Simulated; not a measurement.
Level of theory: DFT PBE, scalar-relativistic, plane waves, PAW. All cells share a 420 eV cutoff and Γ-centred k meshes spaced at most about 0.3 Å⁻¹ (about 0.25 or finer for metals, 2π included). No spin polarisation.

These are static total energies at zero pressure.

Question: Which of these relaxed structures of TeWS4 is the lowest in energy?
A.

```xyz
6
Lattice="4.2064 -4.2417 0.0000 4.2064 4.2417 0.0000 0.0000 0.0000 3.8523" Properties=species:S:1:pos:R:3 pbc="T T T"
Te    4.2064    0.0000    1.9262
W     0.0000    0.0000    0.0000
S     4.2064    2.7622    1.9262
S     4.2064   -2.7622    1.9262
S     2.3739    0.0000    0.0000
S     6.0390    0.0000    0.0000
```

B.

```xyz
6
Lattice="-2.9982 2.9982 3.0369 2.9982 -2.9982 3.0369 2.9982 2.9982 -3.0369" Properties=species:S:1:pos:R:3 pbc="T T T"
Te    0.0000    0.0000    0.0000
W     0.0000    0.0000    3.0369
S     1.0087    4.0069    1.5184
S    -1.0087    1.9895    1.5184
S     4.0069   -1.0087    1.5184
S     1.9895    1.0087    1.5184
```

C.

```xyz
6
Lattice="7.7215 0.0000 0.0000 -3.8608 6.6870 0.0000 0.0000 0.0000 2.8982" Properties=species:S:1:pos:R:3 pbc="T T T"
Te    3.8608    2.2290    0.0000
W     0.0000    0.0000    0.0000
S     0.0000    4.4580    0.0000
S     2.2349    5.7483    1.4491
S    -2.2349    5.7483    1.4491
S     0.0000    1.8774    1.4491
```

D.

```xyz
6
Lattice="3.0566 0.0000 0.0000 0.0000 3.0566 0.0000 0.0000 0.0000 14.0382" Properties=species:S:1:pos:R:3 pbc="T T T"
Te    1.5283    1.5283    7.0191
W     0.0000    0.0000    0.0000
S     0.0000    0.0000    8.8398
S     1.5283    1.5283    1.4330
S     1.5283    1.5283   12.6053
S     0.0000    0.0000    5.1984
```

Answer: A. The next of these, C, lies 226 meV/atom higher. Forms: A Cmmm; C P-6m2; D P4/mmm; B I422. Counting S atoms around Te and W (those within 1.25 times the shortest such distance or 1.15 times the sum of covalent radii, 1.27 where that leaves under three; the shortest distance is added where it exceeds 1.18 times the sum of covalent radii): A has Te 6, W 6; C has Te 15 from 4.1 Å, W 6; D has Te 8, W 8; B has Te 8, W 8. C holds Te–Te chains (shortest 2.90 Å) (bonds between like non-metal atoms; other contacts aren't counted). All come from invented guesses.

The k mesh leaves some 4 meV/atom of noise in the energy of each metallic cell. No dispersion correction is applied, so the spacing and binding between layers, chains or molecules are poorly described (P-6m2, P4/mmm), and this can change margins and order among such cells. These runs have no spin–orbit coupling, which can matter for Te and W. Cells relaxed within their symmetry can be saddle points. Some types were kept out of the candidates beforehand, so the set may lack a known form.
